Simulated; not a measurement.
Computed with an electronic-structure code, DFT PBE, scalar-relativistic, plane waves, PAW. Settings: cutoff 420 eV, Γ-centred meshes spaced at most about 0.3 Å⁻¹, and about 0.25 Å⁻¹ or finer for metals (2π included), Gaussian smearing. No spin polarisation.

These are static total energies at zero pressure.

Problem. Order these relaxed structures of HfSi₂B₂ by energy, lowest first, with the energy over the lowest of them.
1.

```
Hf Si B
1.0
     3.35181    0.00000    0.00000
    -1.29041    4.52470    0.00000
    -1.09837   -0.94191    8.30992
Hf Si B
2 4 4
Direct
  0.54533 0.64868 0.72729
  0.45467 0.35132 0.27271
  0.52476 0.80745 0.08319
  0.80812 0.22387 0.57086
  0.47524 0.19255 0.91681
  0.19188 0.77613 0.42914
  0.06689 0.45798 0.90812
  0.74941 0.95658 0.33679
  0.93312 0.54202 0.09188
  0.25059 0.04342 0.66321
```

2.

```
Hf Si B
1.0
    -1.73984    1.73984    4.66169
     1.73984   -1.73984    4.66169
     1.73984    1.73984   -4.66169
Hf Si B
1 2 2
Direct
  0.00000 0.00000 0.00000
  0.75000 0.25000 0.50000
  0.25000 0.75000 0.50000
  0.41103 0.41103 0.00000
  0.58897 0.58897 0.00000
```

3.

```
Hf Si B
1.0
    -1.99063    1.99063    3.86756
     1.99063   -1.99063    3.86756
     1.99063    1.99063   -3.86756
Hf Si B
1 2 2
Cartesian
  0.0000 0.0000 0.0000
  0.0000 0.0000 5.0467
  0.0000 0.0000 2.6884
  0.0000 1.9906 1.9338
  1.9906 0.0000 1.9338
```

Solution. 1 (0 meV/atom), 2 (152 meV/atom), 3 (362 meV/atom). Forms: cell 1 P-1; cell 2 I4/mmm; cell 3 I4/mmm. Cell 1 holds Si–Si pairs (shortest 2.40 Å) and B–B pairs (shortest 1.72 Å); cell 2 holds Si–Si nets (shortest 2.46 Å) and B–B pairs (shortest 1.66 Å); cell 3 holds Si–Si pairs (shortest 2.36 Å). Origin: cell 1, invented, then shaken at random and relaxed again; cell 2 and cell 3, invented. Shaken at random and relaxed again, cell 3 falls into cell 1, 0.36 eV/atom lower, so it is a saddle point or a shallow minimum.

Spin–orbit coupling, which can matter for Hf, is left out. Cells without such a test can be saddle points. Some candidate types were left out of the draw beforehand, so a known form may be missing.
